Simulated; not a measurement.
Theory: DFT PBE, scalar-relativistic, plane waves, PAW. All cells share a 420 eV cutoff and Γ-centred k meshes spaced about 0.3 Å⁻¹ or finer (0.25 for metals, 2π included). No spin polarisation.

Relaxed forms of Mg2CdO3:

Cell 1. Space group C2/c (No. 15), monoclinic, a = 5.481 Å, b = 9.464 Å, c = 5.434 Å, β = 109.7°. Mg on its first site has 2 O at 2.08 Å and 4 O at 2.21–2.28 Å; around Mg on its second site lie 6 O at 2.11–2.23 Å, 7 Mg at 3.12–3.17 Å and 5 Cd at 3.12–3.18 Å; Cd has 6 O at 2.26–2.39 Å, 2 Cd at 3.10 Å and 10 Mg at 3.12–3.18 Å; around O on a site of symmetry 1 lie 4 Mg at 2.08–2.28 Å and 2 Cd at 2.31–2.39 Å; 1 more site not described.

Cell 2. Space group Cmc2_1 (No. 36), orthorhombic, a = 10.275 Å, b = 5.911 Å, c = 5.350 Å. Mg has 4 O at 1.99–2.00 Å; Cd has 4 O at 2.22–2.27 Å; around O on a site of symmetry 1 lie 3 Mg at 1.99–2.00 Å and 1 Cd at 2.22 Å; around O on a site of symmetry m lie 2 Mg at 1.99 Å and 2 Cd at 2.23–2.27 Å.

Cell 3. Space group I4/mmm (No. 139), tetragonal, a = 3.176 Å, c = 13.356 Å. Around Mg lie 1 O at 2.07 Å and 5 O at 2.25–2.27 Å; around Cd lie 6 O at 2.25–2.34 Å; around O on a site of symmetry 4mm lie 1 Mg at 2.07 Å, 4 Mg at 2.25 Å and 1 Cd at 2.34 Å; around O on a site of symmetry 4/mmm lie 4 Cd at 2.25 Å and 2 Mg at 2.27 Å.

Question: Order them by Kohn–Sham gap, widest first, and say which is lowest in energy.

Answer: Gaps on the mesh: 1.89 eV for cell 2, 1.48 eV for cell 1, 1.14 eV for cell 3. Lowest in energy is cell 2; cell 1 lies 31 meV/atom higher and cell 3 lies 67 meV/atom higher. The lowest form also has the widest gap. Counting O atoms around Cd and Mg (those within 1.25 times the shortest such distance or 1.15 times the sum of covalent radii, 1.27 where that leaves under three): cell 1 (C2/c, 11.1 Å³/atom) has Mg 6, Cd 6; cell 2 (Cmc2_1, 13.5 Å³/atom) has Mg 4, Cd 4; cell 3 (I4/mmm, 11.2 Å³/atom) has Mg 6, Cd 6.

Gaps are read on each cell's k mesh and can be smaller between its points; Kohn–Sham gaps at this level usually fall short of measured ones. With atoms moved at random, cell 2 came back. Cell 1 and cell 3 had no clear such test and can be saddle points. Some structure types and database cells were kept out of the candidates from the start, so a known form may be missing.

Wall times, where recorded: PBE cell relaxation (3 runs, 6 to 12 atoms), 57 s to 3.7 min each on one thread; PBE phonon run, 16 min on 3 threads. They ran on Arm Neoverse V2. Launch command of the longest: `dft run input.yaml --threads 3 --pin off --max-ram 7680MiB --backend cpu --events-out ev --progress --plain --runs-dir out`. The times give a sense of scale, and aren't a controlled comparison. The hosts were shared with other jobs. The program was a development build.
